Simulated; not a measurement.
# WO3 at a changed volume: Field gradients at the nuclei

The cell is an entry of the Crystallography Open Database (COD), relaxed with PBE at fixed cell and then changed (volume scaled by 1.02).

Space group P2_1/c (No. 14); a = 5.2958, b = 5.1620, c = 7.7007 Å, β = 92.05°.

```csv
site,Wyckoff,site symmetry,x,y,z
W,4e,1,0.2550,0.2630,0.2863
O5,4e,1,0.9584,0.0443,0.2083
O9,4e,1,0.4494,0.9542,0.2084
O13,4e,1,0.2519,0.3343,0.0077
```

One atom of each set is listed.

Level of theory: DFT, PBE, plane waves and PAW (field gradients read without the response of the frozen cores, which leaves them typically 4 to 6 % off), scalar-relativistic, 420 eV cutoff, Γ-centred 4×4×3 k-points, Fermi–Dirac smearing 0.02 eV.

Conventions: |V_zz| ≥ |V_yy| ≥ |V_xx|, η = (V_xx − V_yy)/V_zz, C_Q = eQV_zz/h.

O-17: I = 5/2, Q = -25.58 mb. Nuclear quadrupole moments: year-2017 set (Pyykkö).

```json
{"site": "W", "atoms": "4", "first shell": "6 O at 1.78–2.18 Å", "V_zz (10²¹ V/m²)": "13.77", "η": "0.36", "C_Q (MHz)": "–"}
{"site": "O5", "atoms": "4", "first shell": "2 W at 1.84–2.01 Å, angle 156°", "V_zz (10²¹ V/m²)": "4.22", "η": "0.39", "C_Q (MHz)": "-2.61"}
{"site": "O9", "atoms": "4", "first shell": "2 W at 1.85–2.00 Å, angle 150°", "V_zz (10²¹ V/m²)": "4.68", "η": "0.12", "C_Q (MHz)": "-2.90"}
{"site": "O13", "atoms": "4", "first shell": "2 W at 1.78–2.18 Å, angle 154°", "V_zz (10²¹ V/m²)": "2.81", "η": "0.17", "C_Q (MHz)": "-1.74"}
```

At O5 V_zz points along the shorter of its two bonds, to W (within 9°). At O13 V_zz points along the longer of its two bonds, to W (within 7°).

W has no stable isotope with a ground-state quadrupole moment in the table, so no C_Q is given.

Without spin–orbit coupling the gradients at and beside W can be off by some per cent, at some sites by more. The atoms aren't relaxed in the changed cell (largest force 0.4 eV/Å).

Hardware: 1 thread of AMD EPYC 9R14 (Zen 4) (x86_64; 16 cores open to the job, memory cap 3.0 GiB, no GPU), a shared host with a load of 0.2 a core. Wall time 15 s, CPU time 14 s, peak memory 0.63 GiB.
